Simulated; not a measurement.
## Li started at a second open point in rocksalt LiCl, 65 atoms, charge +1

All numbers come from an electronic-structure code (PAW, plane waves, no spin–orbit coupling) at the single k point (¼, ¼, ¼) without its symmetry partners. The atoms were relaxed with PBEsol in a fixed cell; other functionals are single points on those atoms unless said otherwise. The valence top and gap of the host come from its small cell on a dense mesh, with the band extrema sought between the mesh points, lined up by the mean potential, PBEsol gap 6.34 eV, HSE06 gap 7.95 eV. The charge correction uses an assumed dielectric constant of 11.

Cell: a = 10.133 Å, b = 10.133 Å, c = 10.133 Å, α = 90.00°, β = 90.00°, γ = 90.00°.

Nearest atoms after relaxation, from the placed atom (for vacancies from the middle of the vacant sites): Cl at 2.21 Å, Cl at 2.21 Å, Cl at 2.21 Å, Cl at 2.21 Å, Li at 2.62 Å, Li at 2.62 Å, Li at 2.62 Å, Li at 2.62 Å.

Chemical potentials μ are those of reference phases of the elements at zero temperature by the same functional (the usual solids, diamond for C, grey Sn, and the molecules H2, N2, O2, F2, Cl2, Br2 and S8).

```csv
functional,E(defect) − E(host) − Σ nμ + q·E_VBM (eV),monopole (eV),alignment (eV),formation energy at E_F = VBM (eV),moment (μB),"wall time, shared host"
PBEsol,-3.49,0.18,0.03,-3.28,0 (no spin),9.7 s on NVIDIA GB300 (relaxation)
HSE06,-4.40,0.18,0.03,-4.19,0 (no spin),18 s on NVIDIA GB300
```

Problem. How does the monopole term follow by hand for this cubic cell?

Solution. q²·α·e²/(4πε₀)/(2εL) with the Madelung constant α = 2.837 and e²/4πε₀ = 14.40 eV·Å: 1 × 2.837 × 14.40 / (2 × 11 × 10.133) = 0.18 eV.

HSE06 one-electron levels near the gap (the ten most localised at most), from the host's valence top, not corrected for the charge's images:

```tsv
level (eV)	spin	filling	atoms sharing it	element of the atom with most weight
-0.29	both	2.00	30.3	spread
-0.29	both	2.00	30.4	spread
-0.28	both	2.00	17.1	Cl
-0.26	both	2.00	34.5	spread
-0.26	both	2.00	34.5	spread
-0.09	both	2.00	25.3	spread
-0.09	both	2.00	25.3	spread
-0.09	both	2.00	30.7	spread
-0.02	both	2.00	33.9	spread
-0.02	both	2.00	33.9	spread
```

All elements are taken at their own reference at once; growth conditions shift these energies, within the limits that competing phases set.

One k point and a cell of this size can leave errors of several tenths of an eV in such numbers.
